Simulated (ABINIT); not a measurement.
CrN:

```xyz
2
Lattice="2.8962 0.0000 0.0000 -1.4481 2.5082 0.0000 0.0000 0.0000 2.8266" Properties=species:S:1:pos:R:3 pbc="T T T"
Cr    0.0000    0.0000    0.0000
N     1.4481    0.8361    1.4133
```

The cell comes from a database or a generator and needn't be the stable form of this composition.

Base run:

```yaml
Program: ABINIT 10.8.3 (patched build)
Functional: LDA
Potentials_or_basis: JTH PAW LDA v2.0
Cutoff: 680 eV
k_mesh: 7 × 7 × 7
Occupations: gaussian, width 0.05 eV
Spin: collinear spin, ferromagnetic start
Starting_moments: "[3.0, 0.0] μB"
Hubbard_terms: Cr d U = 3 eV, J = 0.5 eV
```

Its results: band gap on the k mesh none (metal or under the smearing width); net moment 1.01 μB per cell; site moments Cr +1.22; N -0.19 μB.

Q: The run is repeated on the same cell with these changes: hubbard terms from Cr d U = 3 eV, J = 0.5 eV to Cr d U = 3 eV. What comes out?

A: Band gap on the k mesh none (metal or under the smearing width); net moment 1.60 μB per cell; site moments Cr +1.82; N -0.21 μB.

Caveats: a cell with one magnetic atom can't hold antiferromagnetic order, which such compounds often take.

Cost: of two timed runs behind this (inputs of 2 atoms), the shorter took 35 s of wall time and the longer 2.3 min, on one thread of Arm Neoverse V2. Among them: LDA+U single point, 35 s. Launch command: `abinit run.abi > log 2>&1`. The hosts were shared, so the times are rough.
